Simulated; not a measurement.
Input file:

```yaml
crystal:
  lattice:
    - [3.5879161018, 0.0, 0.0]
    - [-1.7939580509, 3.1072264908, 0.0]
    - [0.0, 0.0, 32.0]
  atoms:
    - { symbol: C, position: [0.3333333333, 0.6666666667, 0.510469019] }
    - { symbol: Sn, position: [0.6666666667, 0.3333333333, 0.4895330721] }
    - { symbol: H, position: [0.3333333333, 0.6666666667, 0.5448764939] }
    - { symbol: H, position: [0.6666666667, 0.3333333333, 0.435433915] }
  periodic: [true, true, false]
basis:
  ecutwfc: 420
kpoints:
  mp_grid: { grid: [9, 9, 1] }
  band_path:
    path:
      - [0, 0, 0]
      - [0.5, 0, 0]
      - [0.333333333333, 0.333333333333, 0]
      - [0, 0, 0]
    npoints: 8
hamiltonian:
  xc: pbe
  dispersion: d3bj
scf:
  occupations: { method: gaussian, width: 0.02 }
output:
  forces: true
  stress: true
  eigenvalues: true
efield:
  axis: 3
  amplitude: -0.2
```

It can be run as
```bash
dft run input.yaml --threads 1 --pin off --backend cpu --events-out ev --progress --plain --runs-dir out  # memory cap (--max-ram) not shown
```

Level of theory: DFT PBE+D3(BJ), scalar-relativistic, plane waves, PAW.

Abridged output:

```
Pseudopotentials: kind: paw
Pseudopotential: C, paw, valence charge 4, recommended cutoff 420 eV (normal)
Pseudopotential: Sn, paw, valence charge 14, recommended cutoff 420 eV (normal)
Pseudopotential: H, paw, valence charge 1, recommended cutoff 420 eV (normal)
Functional definition: PBE
Crystal: 4 atoms, lattice volume = 356.751 Å³
Basis set: ecut = 420 eV, 6881 PW (Γ), exchange–correlation on 48×48×432 points (8 copies of the dense FFT grid, shifted against one another)
Bands: 14, of which v1, the nominal top of the filled ones, is band 10 counted from 1 (9 counted from 0)
Symmetry: 6 space group operations
Space group: P3m1 (ITA 156), of the structure as read, at distance tolerance 7.1e-5 Å
k-points: 12 of 81 (time reversal used)
Initial density: superposition of atomic densities (neutral atoms: chi_scale 0, normalization atom, screened)
Initial wavefunctions: pseudopotential atomic-orbital guess
Functional: x = pbe(κ = 0.804, μ = 0.21951497), c = pbe(β = 0.06672455)
SCF iter   1: F=—  HF=-6308.512720 eV  |F-HF|=—  |Δ(HF+E_count)|=         —  Δρ=4.20e-2  dr2=9.28e0  ethr=3.10e-3  p=-0.053 e·Å  V_vac-E_F(+/−)=5.92/8.55 eV  ⟨swp⟩=12.1  Hψ=1516  notcnv=0
efield: sawtooth ramp at fractional position 0.7714 (placed from the atoms, in the widest stretch of the axis that holds none; the zero of the levels goes with the place), width 0.4375; the density the first Hamiltonian is built on has a dipole p = -0.053 e·Å; `efield.dipole_correction` is off, so that where the cell repeats along the axis the dipole's images put a field D = -2.67e-2 V/Å through it; the planar-averaged density in the ramp window peaks in size at 8.6e-7 e/Å³
SCF iter   2: F=—  HF=-6306.624730 eV  |F-HF|=—  |Δ(HF+E_count)|=    1.89e0  Δρ=2.52e-2  dr2=3.22e0  ethr=3.10e-3  p=-0.072 e·Å  V_vac-E_F(+/−)=2.01/4.32 eV  ⟨swp⟩=5.9  Hψ=680  notcnv=0
SCF iter   3: F=—  HF=-6305.974539 eV  |F-HF|=—  |Δ(HF+E_count)|=   6.50e-1  Δρ=8.10e-3  dr2=4.94e-1  ethr=3.10e-3  p=0.114 e·Å  V_vac-E_F(+/−)=1.97/7.30 eV  ⟨swp⟩=5.3  Hψ=569  notcnv=0
SCF iter   4: F=—  HF=-6305.879393 eV  |F-HF|=—  |Δ(HF+E_count)|=   9.51e-2  Δρ=4.20e-3  dr2=6.94e-2  ethr=2.47e-3  p=0.006 e·Å  V_vac-E_F(+/−)=2.23/5.81 eV  ⟨swp⟩=3.9  Hψ=454  notcnv=0
SCF iter   5: F=—  HF=-6305.866290 eV  |F-HF|=—  |Δ(HF+E_count)|=   1.31e-2  Δρ=1.24e-3  dr2=4.60e-3  ethr=3.47e-4  p=0.032 e·Å  V_vac-E_F(+/−)=1.79/5.80 eV  ⟨swp⟩=4.9  Hψ=423  notcnv=0
SCF iter   6: F=—  HF=-6305.866009 eV  |F-HF|=—  |Δ(HF+E_count)|=   2.80e-4  Δρ=2.73e-4  dr2=1.20e-4  ethr=2.30e-5  p=0.040 e·Å  V_vac-E_F(+/−)=1.69/5.83 eV  ⟨swp⟩=4.2  Hψ=399  notcnv=0
SCF iter   7: F=—  HF=-6305.866122 eV  |F-HF|=—  |Δ(HF+E_count)|=   1.12e-4  Δρ=6.57e-5  dr2=1.03e-5  ethr=5.98e-7  p=0.041 e·Å  V_vac-E_F(+/−)=1.68/5.84 eV  ⟨swp⟩=3.0  Hψ=343  notcnv=0
SCF iter   8: F=—  HF=-6305.866163 eV  |F-HF|=—  |Δ(HF+E_count)|=   4.10e-5  Δρ=1.15e-5  dr2=7.10e-7  ethr=5.14e-8  p=0.041 e·Å  V_vac-E_F(+/−)=1.68/5.84 eV  ⟨swp⟩=2.4  Hψ=303  notcnv=0
SCF iter   9: F=-6305.866163 eV  HF=-6305.866163 eV  |F-HF|=6.74e-9  |Δ(HF+E_count)|=   1.53e-7  Δρ=2.91e-6  dr2=3.83e-8  ethr=5.00e-10  p=0.041 e·Å  V_vac-E_F(+/−)=1.68/5.84 eV  ⟨swp⟩=12.0  Hψ=1423  notcnv=0
SCF 1 converged in 9 iterations: F = -6305.866163 eV  dr2 = 3.83e-8
efield: sawtooth ramp at fractional position 0.7714 (kept from the solve that this one continues, or follows in the run), width 0.4375; the density the first Hamiltonian is built on has a dipole p = 0.041 e·Å; `efield.dipole_correction` is off, so that where the cell repeats along the axis the dipole's images put a field D = 2.10e-2 V/Å through it; the planar-averaged density in the ramp window peaks in size at 1.3e-6 e/Å³
SCF converged after 9 iterations
Free energy (F): -6305.866163 eV
Harris-Foulkes:  -6305.866163 eV  (|F-HF|=6.74e-9)
Internal energy: -6305.866163 eV  (E = F + TS)
E sigma→0 (E₀):  -6305.866163 eV
Fermi energy:    -3.815400 eV
Dipole field:    D = 0.021009 V/Å  (p = 0.041420 e·Å, saw-weighted)
Work function:   not extracted (applied field tilts the vacuum); planar V_es + V_field profile in the machine report
Levels:          The Fermi level and band energies are counted from a zero that moves with the ramp; work functions are not
--- Per-component energies (eV) ---
  E_band       = -352.159341
  E_kinetic    = 302.565717
  E_local      = -24174.819010  (includes V_loc(G=0)·N_el)
  E_nonlocal   = -1.231605
  E_hartree    = 12034.504545
  E_xc         = -446.355911
  E_vxc        = -176.261943  (∫ρ·V_xc dr)
  E_paw        = -4241.482085  (= ΣΔE_a)
  E_vpaw       = -370.964041  (= ΣTr[D̂ρ^β])
  E_aug_tail   = -0.002503  (compensation charges beyond the density's cutoff)
  E_efield     = 0.008284  (sawtooth field / dipole correction)
  E_vefield    = -0.456007  (∫n·V_field dr)
  E_ewald      = 10221.269368
  E_disp       = -0.322963  (pairwise vdW)
  E_smearing   =  0.000000  (= −TS)
--- Forces (eV/Å), atoms counted from 1 ---
  atom   1  C      0.00000000     0.00000000     0.04620613
  atom   2  Sn     0.00000000     0.00000000    -0.09380412
  atom   3  H      0.00000000     0.00000000     0.01512985
  atom   4  H      0.00000000     0.00000000     0.03248166
--- 2D stress c σ (N/m, compression-positive) ---
        0.032033       0.000000       0.000000
        0.000000       0.032033       0.000000
        0.000000       0.000000       0.000000
  P = ½ c Tr σ = 0.0320 N/m
--- Band table (eV; the first three rows and the last of 12) ---
  k-point 0: bands = ["-25.3575", "-25.3097", "-25.3097", "-25.1846", "-25.1846", "-17.3780", "-11.6751", "-7.2183", "-4.8981", "-4.8981", "-2.7328", "-1.7101", "-1.1717", "-0.1593"]
  k-point 1: bands = ["-25.3538", "-25.3101", "-25.2984", "-25.1899", "-25.1847", "-17.2344", "-11.6045", "-7.2111", "-5.8559", "-5.1287", "-2.1117", "-1.4503", "-0.9351", "0.0229"]
  k-point 2: bands = ["-25.3574", "-25.2991", "-25.2713", "-25.2023", "-25.1829", "-16.8223", "-11.4514", "-7.5523", "-7.0447", "-5.6398", "-1.5119", "-0.8662", "-0.4213", "0.2278"]
  k-point 11: bands = ["-25.3388", "-25.2698", "-25.2533", "-25.2012", "-25.1942", "-15.2964", "-11.6405", "-8.8760", "-8.5570", "-7.1409", "-0.0826", "0.8857", "1.0591", "1.8018"]
```

The run converged.

The PBE+D3(BJ) single point behind this (4 atoms in its input) needed 16 s (wall time) on one thread (processor not recorded). The program was a development build.
